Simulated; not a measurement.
input.yaml

```yaml
crystal:
  lattice:
    - [0.0, 3.4741300375, 3.4741300375]
    - [3.4741300375, 0.0, 3.4741300375]
    - [3.4741300375, 3.4741300375, 0.0]
  atoms:
    - { symbol: Sb, position: [0.125, 0.125, 0.125] }
    - { symbol: Sb, position: [0.875, 0.875, 0.875] }
hamiltonian:
  xc: r2scan
  pseudopotentials:
    kind: paw
    paw:
      Sb: "pseudopotentials/Sb.paw"
basis:
  ecutwfc: 500
  fft_grid_basis: typed
kpoints:
  mp_grid: { grid: [13, 13, 13], shift: [0, 0, 0] }
magnetization:
  spin_polarized: false
scf:
  occupations: { method: fermi_dirac, width: 0.1 }
```

and its output:

```
Engine: dft, x86_64-unknown-linux-gnu
Pseudopotentials: kind: paw
Pseudopotential: Sb, paw, valence charge 15, recommended cutoff 500 eV (meta_gga) 
Functional definition: r2SCAN
  parameter k0 = 0.174
  parameter k1 = 0.065
  parameter a1 = 4.9479
  exchange = r2scan_x(k0 = k0, k1 = k1, a1 = a1)
  correlation = r2scan_c
Crystal: 2 atoms, lattice volume = 83.863 Å³
Basis set: ecut = 500 eV, 2109 PW (Γ), exchange–correlation on 144×144×144 points (64 copies of the dense FFT grid, shifted against one another)
Bands: 19, of which v1, the nominal top of the filled ones, is band 15 counted from 1 (14 counted from 0)
Symmetry: 48 space group operations
Space group: Fd-3m (ITA 227), of the structure as read, at distance tolerance 4.4e-5 Å
k-points: 84 of 2197
Non-local potential: Sb, projectors of the file, l = 0: 2, l = 1: 2, l = 2: 2, l = 3: 2
PAW form: soft (Blöchl's): semilocal exchange-correlation on the pseudo side does not see the compensation charge
PAW frozen core: Sb, regenerated for the run's functional (the file was generated under x = pbe(κ = 0.804, μ = 0.2195149727645171), c = pbe(β = 0.06672455060314922))
PAW one-centre angular grid: Sb, 590 points (default); XC on 160 Gauss nodes
Initial density: superposition of atomic densities (neutral atoms: chi_scale 0, normalization atom), corrected by the library's trained network
Initial wavefunctions: pseudopotential atomic-orbital guess
Functional: x = r2scan, c = r2scan; τ floored in thin density (d = 2e-4 eV/Å³)
SCF iter   1: F=—  HF=-12997.507757 eV  |F-HF|=—  |Δ(HF+E_count)|=         —  Δρ=3.74e-3  dr2=3.89e-3  dr2_τ=5.43e-4  ethr=1.77e-3  ⟨swp⟩=6.4  Hψ=8473  notcnv=0
SCF iter   2: F=—  HF=-12997.509395 eV  |F-HF|=—  |Δ(HF+E_count)|=   1.64e-3  Δρ=1.74e-3  dr2=9.14e-4  dr2_τ=2.26e-5  ethr=1.30e-5  ⟨swp⟩=2.0  Hψ=3772  notcnv=0
SCF iter   3: F=—  HF=-12997.509761 eV  |F-HF|=—  |Δ(HF+E_count)|=   3.66e-4  Δρ=5.88e-4  dr2=1.15e-4  dr2_τ=6.50e-6  ethr=3.05e-6  ⟨swp⟩=2.0  Hψ=1818  notcnv=0
SCF iter   4: F=—  HF=-12997.509775 eV  |F-HF|=—  |Δ(HF+E_count)|=   1.34e-5  Δρ=6.60e-5  dr2=4.91e-6  dr2_τ=5.71e-8  ethr=3.84e-7  ⟨swp⟩=2.5  Hψ=2337  notcnv=0
SCF iter   5: F=—  HF=-12997.509780 eV  |F-HF|=—  |Δ(HF+E_count)|=   4.91e-6  Δρ=2.81e-5  dr2=9.35e-7  dr2_τ=4.68e-9  ethr=1.64e-8  ⟨swp⟩=2.0  Hψ=2833  notcnv=0
SCF iter   6: F=—  HF=-12997.509780 eV  |F-HF|=—  |Δ(HF+E_count)|=   8.56e-9  Δρ=1.19e-5  dr2=1.19e-7  dr2_τ=2.09e-9  ethr=3.12e-9  ⟨swp⟩=2.0  Hψ=2865  notcnv=0
SCF iter   7: F=-12997.509780 eV  HF=-12997.509780 eV  |F-HF|=2.91e-8  |Δ(HF+E_count)|=   2.24e-8  Δρ=6.51e-6  dr2=2.96e-8  dr2_τ=2.81e-10  ethr=3.33e-10  ⟨swp⟩=2.0  Hψ=3202  notcnv=0
SCF 1 converged in 7 iterations: F = -12997.509780 eV  dr2 = 2.96e-8
SCF converged after 7 iterations
Free energy (F): -12997.509780 eV
Harris-Foulkes:  -12997.509780 eV  (|F-HF|=2.91e-8)
Internal energy: -12997.475607 eV  (E = F + TS)
E sigma→0 (E₀):  -12997.492693 eV
Entropy (-TS):   -0.034173 eV (-17.086 meV/atom)
Fermi energy:    6.003801 eV
--- Per-component energies (eV) ---
  E_band       = -474.140782
  E_kinetic    = 410.090441
  E_local      = -3923.575755  (includes V_loc(G=0)·N_el)
  E_nonlocal   = 724.445452
  E_hartree    = 1757.209216
  E_xc         = -252.897721
  E_vxc        = -203.528909  (∫ρ·V_xc dr)
  E_paw        = -9201.936815  (= ΣΔE_a)
  E_vpaw       = -1010.178041  (= ΣTr[D̂ρ^β])
  E_aug_tail   = -0.000001  (compensation charges beyond the density's cutoff)
  E_vtau       = 14.201298  (kinetic-family band-sum trace: ∫τ·v_τ [+ j·A + Jᵃ·Aᵃ] dr)
  E_ewald      = -2511.822497
  E_core_change = 1.012074  (= ΣΔE_core)
  E_smearing   = -0.034173  (= −TS)
  E_closure    = -0.000000  (closes the sum)
  Σ components = -12997.509780   (vs F -12997.509780, Δ=0.00e0)
```

Command:

```sh
dft run input.yaml --threads 1 --pin off --max-ram 3584MiB --backend cpu --events-out ev --progress --plain --runs-dir out
```

On 1 thread of Intel(R) Xeon(R) Platinum 8259CL CPU @ 2.50GHz (Skylake/Cascade Lake) (shared host) this took about 17 s of wall time and 17 s of CPU time.
